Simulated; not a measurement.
Theory: DFT PBE, scalar-relativistic, plane waves, PAW. All cells share a 420 eV cutoff and Γ-centred k meshes spaced at most about 0.3 Å⁻¹ (about 0.25 or finer for metals, 2π included). No spin polarisation in the final relaxations.

These are static total energies at zero pressure.

Two relaxed structures of Lu₂AlN₃:

A.

```
Lu Al N
1.0
     3.02142   -4.35882    0.00000
     3.02142    4.35882    0.00000
     0.00000    0.00000    3.43914
Lu Al N
2 1 3
Direct
  0.50000 0.00000 0.50000
  0.00000 0.50000 0.50000
  0.00000 0.00000 0.00000
  0.79823 0.20177 0.00000
  0.20177 0.79823 0.00000
  0.50000 0.50000 0.50000
```

B.

```
Lu Al N
1.0
     2.85589    1.64885    2.80668
    -2.85589    1.64885    2.80668
     0.00000   -3.29770    2.80668
Lu Al N
2 1 3
Direct
  0.67566 0.67566 0.67566
  0.32434 0.32434 0.32434
  0.00000 0.00000 0.00000
  0.00000 0.50000 0.00000
  0.50000 0.00000 0.00000
  0.00000 0.00000 0.50000
```

Question: Which would you expect to be lower, and how large is the difference?

Answer: B is lower, by 121 meV/atom. A has space group Cmmm (No. 65), 15.1 Å³/atom and no gap on its mesh; B has space group R-3m (No. 166), 13.2 Å³/atom and no gap. Counting N atoms around Al and Lu (those within 1.25 times the shortest such distance or 1.15 times the sum of covalent radii; a plus sign parts nearer from farther groups), A has Lu 4+2, Al 2 and B has Lu 3, Al 6. The denser one is the lower, and pressure would at first widen the difference. In A, around Lu lie 4 N at 2.33 Å, 2 N at 2.65 Å, 2 Lu at 3.02 Å and 4 Al at 3.16 Å; Al is surrounded by 2 N at 1.76 Å and 8 Lu at 3.16 Å; N on a site of symmetry m2m has 1 Al at 1.76 Å and 4 Lu at 2.33 Å; 1 more site not described. In B, around Lu lie 3 N at 2.12 Å, 1 Al at 2.73 Å, 1 Lu at 2.96 Å, 6 N at 3.22 Å, 3 Al at 3.30 Å and 3 Lu at 3.30 Å; Al is surrounded by 6 N at 2.17 Å, 2 Lu at 2.73 Å and 6 Lu at 3.30 Å; N is surrounded by 2 Lu at 2.12 Å and 2 Al at 2.17 Å. Both come from invented guesses.

The zero gap of R-3m may come from the functional, which often closes small gaps, or the cell may be a true semimetal. Cells relaxed within their symmetry can be saddle points.

Timing: of two of the runs behind this (PBE cell relaxation; inputs of 6 atoms), the shorter needed 1.8 min of wall time and the longer 4.7 min, on one thread of Arm Neoverse V1. Launch command: `dft run input.yaml --threads 1 --pin off --max-ram 2560MiB --backend cpu --events-out ev --progress --plain --runs-dir out`. The hosts were shared with other jobs. The program was a development build.
